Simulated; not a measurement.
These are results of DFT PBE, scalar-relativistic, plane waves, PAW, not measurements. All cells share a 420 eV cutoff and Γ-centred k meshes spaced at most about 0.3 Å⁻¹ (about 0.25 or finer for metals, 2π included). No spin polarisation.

Each guess is relaxed in cell and atoms at zero pressure, on a coarse mesh first where it starts far from rest and then on a converged one. The steps can't lower the symmetry of the start, but it can rise. Energies are static (0 K, no zero-point motion).

Two unrelaxed guesses for Ca₄YB₄:

Guess 1.

```xyz
9
Lattice="4.8759 0.0000 0.0000 -2.4380 4.2227 0.0000 0.0000 0.0000 7.4661" Properties=species:S:1:pos:R:3 pbc="T T T"
Ca    0.0000    2.8151    5.6411
Ca    2.4380    1.4075    1.8250
Ca    0.0000    2.8151    1.9515
Ca    2.4380    1.4075    5.5146
Y     0.0000    0.0000    0.0000
B     2.4380    0.0000    3.7330
B    -1.2190    2.1113    3.7330
B     1.2190    2.1113    3.7330
B     0.0000    0.0000    3.7330
```

Guess 2.

```xyz
9
Lattice="4.8309 0.0000 0.0000 0.0000 4.8309 0.0000 0.0000 0.0000 7.8196" Properties=species:S:1:pos:R:3 pbc="T T T"
Ca    0.0000    2.4154    4.4192
Ca    2.4154    0.0000    3.4004
Ca    2.4154    2.4154    2.0527
Ca    2.4154    2.4154    5.7669
Y     0.0000    0.0000    3.9098
B     1.2065    2.4154    7.4260
B     3.6244    2.4154    7.4260
B     2.4154    3.6244    0.3936
B     2.4154    1.2065    0.3936
```

**Question.** Where do they end, and which end is lower?

**Answer.** Guess 2 ends lower, by 1.17 eV/atom. Guess 1: P-3m1 at 17.1 Å³/atom → P6/mmm at 23.3 Å³/atom; Guess 2: P-4m2 at 20.3 Å³/atom → P-4m2 at 24.6 Å³/atom. Counting B atoms around Ca and Y (those within 1.25 times the shortest such distance or 1.15 times the sum of covalent radii, 1.27 where that leaves under three; a plus sign parts nearer from farther groups; the shortest distance is added where it exceeds 1.18 times the sum of covalent radii; a slash parts the counts of unlike sites), the end of guess 1 has Ca 3, Y 2+12 from 3.8 Å and the end of guess 2 has Ca 6/2+8 from 5.3 Å, Y 0. The end of guess 2 holds B–B nets (shortest 1.69 Å); in the end of guess 1 the shortest B–B distance is 2.82 Å. End of guess 1. Conventional cell: a = 5.645 Å, c = 7.596 Å. Ca is surrounded by 3 B at 2.62 Å, 3 Ca at 3.26 Å, 1 Ca at 3.50 Å and 3 Y at 3.70 Å; Y has 12 Ca at 3.70 Å and 2 B at 3.80 Å; B on a site of symmetry mmm is surrounded by 4 Ca at 2.62 Å and 6 B at 2.82 Å; 1 more site not described. End of guess 2. Conventional cell: a = 3.591 Å, c = 17.186 Å. Ca on its first site has 4 B at 2.65 Å, 2 B at 2.88 Å, 4 Ca at 3.59 Å, 4 B at 3.61 Å, 2 B at 3.89 Å and 2 Ca at 3.97 Å; Y has 4 Y at 3.59 Å and 8 Ca at 3.80 Å; B is surrounded by 3 B at 1.69–1.71 Å, 1 B at 1.90 Å, 2 Ca at 2.65 Å and 1 Ca at 2.88 Å; 1 more site not described.

Cells without such a test can be saddle points. Shaken at random and relaxed again, the end of guess 1 falls into a cell with space group C2/m (No. 12), 1.31 eV/atom lower and the lowest form computed, so it is a saddle point or a shallow minimum. Even the lowest of the cells shown lies +0.21 eV/atom against the elements. Some types were kept out of the candidates beforehand, so the set may lack a known form.
